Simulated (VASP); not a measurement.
Runs of VASP 6.6.1 on MoSeS. The cell holds a sheet with vacuum, 3 atoms: a = 3.240 Å, b = 3.240 Å, c = 19.200 Å, α = 90.00°, β = 90.00°, γ = 120.00°. The cell was built by a generator and needn't be a form met in nature.

```tsv
task	level	spin	cell	k mesh	cutoff (eV)	grid for exact exchange (PRECFOCK)	dipole correction	screening parameter	gap on the mesh (eV)	largest force (eV/Å)
work function	HSE06	off	as given	6 × 6 × 1	520	Fast	yes	0.2 1/A	(a)	0.35
relaxation of cell and atoms	r2SCAN+rVV10	off	relaxed	12 × 12 × 1	600	-	no	-	1.67	-
work function	PBEsol	non-collinear, zero start, SOC	as given	12 × 12 × 1	520	-	yes	-	-	0.18
work function	PBEsol	off	as given	12 × 12 × 1	520	-	yes	-	1.57	0.18
```

Alike in all rows: potentials or basis VASP PAW PBE potentials, release 64 (S, Mo_sv, Se); smearing gaussian 0.03 eV.

**Question.** Estimate the missing entries.

**Answer.** (a) 2.06.

Caveats: the PAW data sets were made with another functional, which shifts forces and pressure a little.

A k mesh can miss the band edges, and rows without SOC leave out spin-orbit coupling on Mo, Se.

Timing: 4 timed runs behind this needed 39 s to 75 min of wall time each, on 4 MPI ranks of Intel Xeon Platinum 8175M (Skylake/Cascade Lake). Launch command of the longest: `mpirun -np 4 vasp_std > vasp.out`. The hosts were shared with other jobs, which can slow a run.
